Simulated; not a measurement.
Runs of the program on MgTe2. It takes space group P4/mmm (No. 123, tetragonal). The conventional cell has a = 4.687 Å, b = 4.687 Å, c = 4.173 Å, α = 90.00°, β = 90.00°, γ = 90.00°. Around Mg (site symmetry 4/mmm) lie 8 Te at 3.14 Å. Te (site symmetry mmm) has 4 Mg at 3.14 Å and 4 Te at 3.31 Å as nearest neighbours. The cell was built by a generator and needn't be a form met in nature.

```csv
task,level,spin,cell,k mesh,cutoff (eV),points for each segment of the path,gap on the mesh (eV),pressure (GPa),relaxed volume (Å³/atom)
band structure,r2SCAN,"SOC, no magnetisation",as given,5 × 5 × 5,500,14,none,-0.3,-
relaxation of cell and atoms,BLYP,off,relaxed,6 × 6 × 7,420,-,none,0.0,(a)
relaxation of cell and atoms,BLYP+D3(BJ),off,relaxed,6 × 6 × 7,420,-,none,0.0,29.00
relaxation of cell and atoms,BLYP+D4,off,relaxed,6 × 6 × 7,420,-,none,0.0,29.80
```

Alike in all rows: potentials or basis built-in PAW; smearing fermi-dirac 0.05 eV.

Q: Estimate the missing entries.

A: (a) 32.67.

Caveats: the PAW data sets come from PBE, with cores solved anew for the run's functional, which leaves a small shift of forces and pressure; the plane-wave basis is chosen anew once the cell has moved, so the energies of steps on either side of that aren't comparable (some runs); pairwise dispersion overbinds metals, which lowers pressure and volume (some runs).

A k mesh can miss the band edges, and rows without SOC leave out spin-orbit coupling on Te.

A gap of «none» marks a metal or a gap under the smearing width.

Runs at the PBE level aren't shown here.

Wall times with 3 atoms in the input: BLYP+D4 cell relaxation, 9.6 s; BLYP+D3(BJ) cell relaxation, 12 s; BLYP cell relaxation, 12 s; r2SCAN band structure with spin-orbit coupling, 2.1 min. They ran on 2 threads of Arm Neoverse V2. Launch command: `dft run input.yaml --threads 2 --pin off --max-ram 5632MiB --backend cpu --events-out ev --progress --plain --runs-dir out`. Each time covers all that its run computed. The hosts were shared with other jobs. The program was a development build.
